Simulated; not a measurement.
## Single run: RbSbO2

The command:

```bash
dft run input.yaml --threads 1 --pin off --max-ram 2560MiB --backend cpu --events-out ev --progress --plain --runs-dir out
```

Input:

```yaml
crystal:
  lattice:
    - [3.972185, 4.790959, 0.0]
    - [3.972185, -4.790959, 0.0]
    - [2.889293, 0.0, -4.641843]
  atoms:
    - { symbol: Rb, position: [0.64782, 0.35218, 0.75] }
    - { symbol: Rb, position: [0.35218, 0.64782, 0.25] }
    - { symbol: Sb, position: [0.08025, 0.91975, 0.75] }
    - { symbol: Sb, position: [0.91975, 0.08025, 0.25] }
    - { symbol: O, position: [0.7868, 0.8742, 0.7015] }
    - { symbol: O, position: [0.1258, 0.2132, 0.7985] }
    - { symbol: O, position: [0.2132, 0.1258, 0.2985] }
    - { symbol: O, position: [0.8742, 0.7868, 0.2015] }
  symmetry: { tolerance: 0.0003 }
kpoints:
  mp_grid: { grid: [3, 3, 4], shift: [0, 0, 0] }
magnetization:
  spin_polarized: false
scf:
  occupations: { method: fermi_dirac, width: 0.0829 }
  algorithm: density_mixing
hamiltonian:
  pseudopotentials: { kind: paw }
  xc: lda
basis:
  ecutwfc: 500
output:
  forces: true
  stress: true
  eigenvalues: true
  write_density: true
  write_potential: true
  elf: true
  volumetric_format: npy
```

Origin of the cell: a known structure type with other elements, at an estimated volume, so it need not be a known compound.

Output (shortened):

```
Pseudopotentials: kind: paw
Pseudopotential: Rb, paw, valence charge 9, recommended cutoff 420 eV (normal), Rb.paw
Pseudopotential: Sb, paw, valence charge 15, recommended cutoff 420 eV (normal), Sb.paw
Pseudopotential: O, paw, valence charge 6, recommended cutoff 420 eV (normal), O.paw
Functional definition: SPW92
  exchange = slater_x
  correlation = pw_c
Crystal: 8 atoms, lattice volume = 176.674 Å³
Basis set: ecut = 500 eV, 4507 PW (Γ)
Bands: 44, of which v1, the nominal top of the filled ones, is band 36 counted from 1 (35 counted from 0)
Symmetry: 4 space group operations
Space group: C2/c (ITA 15), of the structure as read, at distance tolerance 1.7e-3 Å
k-points: 14 of 36
[… 8 lines left out …]
Initial density: superposition of atomic densities (neutral atoms: chi_scale 0, normalization atom), corrected by the library's trained network
Functional: x = slater, c = lda
SCF iter   1: F=—  HF=-21236.028276 eV  Δρ=1.25e-2  dr2=2.47e-1
SCF iter   2: F=—  HF=-21235.974559 eV  Δρ=5.06e-3  dr2=2.05e-2  defer=28
SCF iter   3: F=—  HF=-21235.969326 eV  Δρ=1.91e-3  dr2=3.35e-3  defer=28
SCF iter   4: F=—  HF=-21235.968595 eV  Δρ=3.67e-4  dr2=2.02e-4  defer=28
SCF iter   5: F=—  HF=-21235.968612 eV  Δρ=5.00e-5  dr2=8.76e-6  defer=28
SCF iter   6: F=—  HF=-21235.968536 eV  Δρ=1.28e-5  dr2=4.65e-7  defer=28
SCF iter   7: F=-21235.968536 eV  HF=-21235.968536 eV  Δρ=3.09e-6  dr2=2.29e-8
SCF 1 converged in 7 iterations: F = -21235.968536 eV  dr2 = 2.29e-8
SCF converged after 7 iterations
Free energy (F): -21235.968536 eV
Harris-Foulkes:  -21235.968536 eV  (|F-HF|=6.64e-9)
Internal energy: -21235.968536 eV  (E = F + TS)
E sigma→0 (E₀):  -21235.968536 eV
Entropy (-TS):   -0.000000 eV (-0.000 meV/atom)
Fermi energy:    6.837581 eV
--- Per-component energies (eV) ---
  E_band       = -632.550468
  E_kinetic    = 1505.735617
  E_local      = -7689.837060  (includes V_loc(G=0)·N_el)
  E_nonlocal   = 1296.583403
  E_hartree    = 3163.511660
  E_xc         = -825.285994
  E_vxc        = -842.447390  (∫ρ·V_xc dr)
  E_paw        = -14496.308569  (= ΣΔE_a)
  E_vpaw       = -1229.612473  (= ΣTr[D̂ρ^β])
  E_aug_tail   = 0.004078  (compensation charges beyond the density's cutoff)
  E_ewald      = -4192.419523
  E_core_change = 2.047851  (= ΣΔE_core)
  E_smearing   = -0.000000  (= −TS)
  Σ components = -21235.968536   (vs F -21235.968536, Δ=0.00e0)
--- Forces (eV/Å), atoms counted from 1 ---
  atom   1  Rb     0.000000    -0.122974     0.000000
  atom   2  Rb    -0.000000     0.122974    -0.000000
  atom   3  Sb    -0.000000     1.822077    -0.000000
  atom   4  Sb     0.000000    -1.822077     0.000000
  atom   5  O     -0.968693    -0.640764    -0.493090
  atom   6  O      0.968693    -0.640764     0.493090
  atom   7  O      0.968693     0.640764     0.493090
  atom   8  O     -0.968693     0.640764    -0.493090
  max |Σ_I F_I| component: 1.11e-16 eV/Å
--- Stress (GPa, compression-positive) ---
        2.278359       0.000000      -1.425313
        0.000000       0.960101      -0.000000
       -1.425313      -0.000000       0.871914
  P = ⅓ Tr σ = 1.3701 GPa (13.701 kbar)
```

Caveats: no spin-orbit coupling, though heavy elements are present.

The run took 4.2 s of wall time on 1 CPU thread(s) of a shared host, from the program's own first density.
